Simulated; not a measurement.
Energy ranking of Sm4TaI structures

Computed with an electronic-structure code, DFT PBE, scalar-relativistic, plane waves, PAW, and for the lanthanide a 4f-in-core norm-conserving potential. Settings: cutoff 690 eV, Γ-centred meshes spaced at most about 0.3 Å⁻¹, and about 0.25 Å⁻¹ or finer for metals (2π included), Gaussian smearing. No spin polarisation.

Formation energies are uncorrected and refer to the elements' standard structures at the same level.

Temperature and zero-point effects are left out. Larger cells and other orderings weren't all tried, so the list isn't exhaustive. These runs have no spin–orbit coupling, which can matter for I and Ta. The reference form of I is held partly by dispersion forces, which this level lacks.

Invented guesses were relaxed alike, and ends that match in structure were merged. ΔE counts from the first row. Coordination counts Sm or Ta atoms around I (for each partner element, those within 1.25 times its shortest distance or 1.15 times the sum of covalent radii, where it is the nearest in units of that sum or under 1.3; a plus sign parts groups by distance over the sum of covalent radii). The ends were matched against large subsets of the Crystallography Open Database and the Materials Project, so a missing match doesn't prove that a structure is unreported.

| # | reached from | type and space group | atoms | Å³/atom | coordination | ΔE (meV/atom) | gap on mesh (eV) | in databases |
| --- | --- | --- | --- | --- | --- | --- | --- | --- |
| 1 | GdYH4 type (P4/mmm) | P4/mmm (No. 123) | 6 | 33.4 | I 8 | 0 | 0.00 | no match |
| 2 | random cell | P4/mmm (No. 123) | 6 | 33.7 | I 8+2 | 127 | 0.00 | no match |
| 3 | LaEuAl4 type (F-43m) | F-43m (No. 216) | 6 | 29.9 | I 12+4 | 504 | 0.00 | no match |

The lowest: Space group P4/mmm (No. 123), tetragonal, a = 5.176 Å, c = 7.476 Å. Sm is surrounded by 2 Ta at 3.08 Å, 2 I at 3.32 Å, 1 Sm at 3.33 Å, 4 Sm at 3.66 Å and 1 Sm at 4.15 Å; Ta is surrounded by 8 Sm at 3.08 Å; I has 8 Sm at 3.32 Å. Its energy over the elements is +0.21 eV/atom. It can't be a ground state, since the elements alone are lower. An observed structure of this formula, if there is one, may be missing.

```xyz
6
Lattice="5.1759 0.0000 0.0000 0.0000 5.1759 0.0000 0.0000 0.0000 7.4763" Properties=species:S:1:pos:R:3 pbc="T T T"
Sm    2.5880    0.0000    5.8123
Sm    0.0000    2.5880    1.6641
Sm    2.5880    0.0000    1.6641
Sm    0.0000    2.5880    5.8123
Ta    0.0000    0.0000    0.0000
I     2.5880    2.5880    3.7382
```

The second: Space group P4/mmm (No. 123), tetragonal, a = 5.265 Å, c = 7.301 Å. Sm is surrounded by 2 Ta at 3.13 Å, 2 I at 3.28 Å, 1 Sm at 3.38 Å and 5 Sm at 3.72–3.92 Å; around Ta lie 8 Sm at 3.13 Å and 2 I at 3.65 Å; I has 8 Sm at 3.28 Å and 2 Ta at 3.65 Å. Counting Sm or Ta atoms around I, the first has I 8 and the second has I 8+2. Cells relaxed within their symmetry can be saddle points.

```cif
data_structure
_symmetry_space_group_name_H-M 'P4/mmm'
_symmetry_Int_Tables_number 123
_cell_length_a 5.2650
_cell_length_b 5.2650
_cell_length_c 7.3009
_cell_angle_alpha 90.000
_cell_angle_beta 90.000
_cell_angle_gamma 90.000
_cell_volume 202.38
loop_
_atom_site_label
_atom_site_type_symbol
_atom_site_symmetry_multiplicity
_atom_site_Wyckoff_symbol
_atom_site_fract_x
_atom_site_fract_y
_atom_site_fract_z
_atom_site_occupancy
Sm1 Sm 4 i 0.00000 0.50000 0.23149 1
Ta1 Ta 1 c 0.50000 0.50000 0.00000 1
I1 I 1 d 0.50000 0.50000 0.50000 1
```

Some candidate types were left out of the draw beforehand, so a known form may be missing.

The lanthanide is trivalent by construction, without f bands, f moments or other valences. The reference runs of the other elements, and any phases without the lanthanide, used 420 eV, which shifts energies against them by under 10 meV/atom. The lanthanide's reference is the lowest of its hcp, dhcp and fcc cells.
